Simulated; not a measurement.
The cell is a free-standing Janus 1T monolayer of PbFI; cell and atoms were relaxed with r2SCAN. In-plane lattice: a = 4.220 Å, b = 4.220 Å, γ = 120.0°; thickness between the outer nuclei 2.76 Å. Around Pb lie 3 F at 2.53 Å and 3 I at 3.20 Å; around F lie 3 Pb at 2.53 Å; around I lie 3 Pb at 3.20 Å.

```cif
data_structure
_symmetry_space_group_name_H-M 'P 1'
_symmetry_Int_Tables_number 1
_cell_length_a 4.2198
_cell_length_b 4.2198
_cell_length_c 29.6057
_cell_angle_alpha 90.000
_cell_angle_beta 90.000
_cell_angle_gamma 120.000
_cell_volume 456.55
loop_
_atom_site_label
_atom_site_type_symbol
_atom_site_fract_x
_atom_site_fract_y
_atom_site_fract_z
_atom_site_occupancy
Pb1 Pb 0.00000 0.00000 0.31954 1
F1 F 0.33333 0.66667 0.34276 1
I1 I 0.66667 0.33333 0.24969 1
```
The sheet repeats along a and b alone.

5 runs of the program on this cell differ in the functional (and in the settings that go with it). Levels are in eV from each run's valence top; v1 is the last filled band, c1 the first empty one.

Run A, mean stress 0.0 N/m (compression positive):
```tsv
point	v5	v3	v1	c1	c2	c3
Γ	-3.36	-0.68	0.00	3.47	5.52	5.52
M	-3.60	-1.27	-0.55	3.97	4.32	6.05
K	-3.22	-1.59	-0.63	4.39	4.57	5.27
```

Run B, mean stress +2.3 N/m (compression positive):
```tsv
point	v5	v3	v1	c1	c2	c3
Γ	-7.35	-0.58	0.00	8.42	9.05	9.86
M	-7.30	-1.94	-0.82	10.02	10.28	11.33
K	-7.23	-2.32	-0.81	10.67	10.70	11.43
```

Run C, mean stress -0.1 N/m (compression positive):
```tsv
point	v5	v3	v1	c1	c2	c3
Γ	-3.73	-0.69	0.00	4.01	6.14	6.14
M	-3.91	-1.35	-0.58	4.53	4.89	6.68
K	-3.59	-1.69	-0.68	4.97	5.16	5.86
```

Run D, mean stress 0.0 N/m (compression positive):
```tsv
point	v5	v3	v1	c1	c2	c3
Γ	-4.15	-0.69	0.00	4.56	6.51	6.78
M	-4.28	-1.44	-0.62	5.12	5.52	7.34
K	-4.01	-1.80	-0.72	5.55	5.81	6.52
```

Run E, mean stress +0.6 N/m (compression positive):
```tsv
point	v5	v3	v1	c1	c2	c3
Γ	-3.19	-0.69	0.00	3.02	5.07	5.07
M	-3.47	-1.23	-0.54	3.53	3.94	5.59
K	-3.05	-1.54	-0.63	3.93	4.19	4.85
```

Task: Match the runs to PBE, r2SCAN, r2SCANh, PBE0, Hartree-Fock.

Result: A is r2SCAN, B is Hartree-Fock, C is r2SCANh, D is PBE0, E is PBE. In order of the gap: PBE 3.02, r2SCAN 3.47, r2SCANh 4.01, PBE0 4.56, Hartree-Fock 8.42 eV.

Values at 0 K without nuclear motion; spin polarisation is off, and the phase may be a hypothetical one.

Spin-orbit coupling is left out; in compounds of Pb, Bi, Tl or Hg it can lower a gap by up to about 1 eV, split its edges or invert the bands.

The program warns that its thresholds are loose for a hybrid's stress.

The meshes of the hybrids are coarse, so their gaps aren't converged to the digits shown.

Run times: 7 timed runs behind this (inputs of 3 atoms) took 10 s to 5.6 min of wall time each (median 60 s), on 4 threads of Arm Neoverse V2. For example: PBE band structure, 10 s; r2SCAN single point, 18 s; r2SCAN relaxation, 32 s; PBE relaxation, 60 s; PBE0 single point, 3.1 min; r2SCANh single point, 5.6 min. Launch command: `dft run input.yaml --threads 4 --pin off --max-ram 5529MiB --backend cpu --events-out ev --progress --plain --runs-dir out`. This isn't a like-for-like benchmark. The hosts were shared with other jobs. The program was a development build.
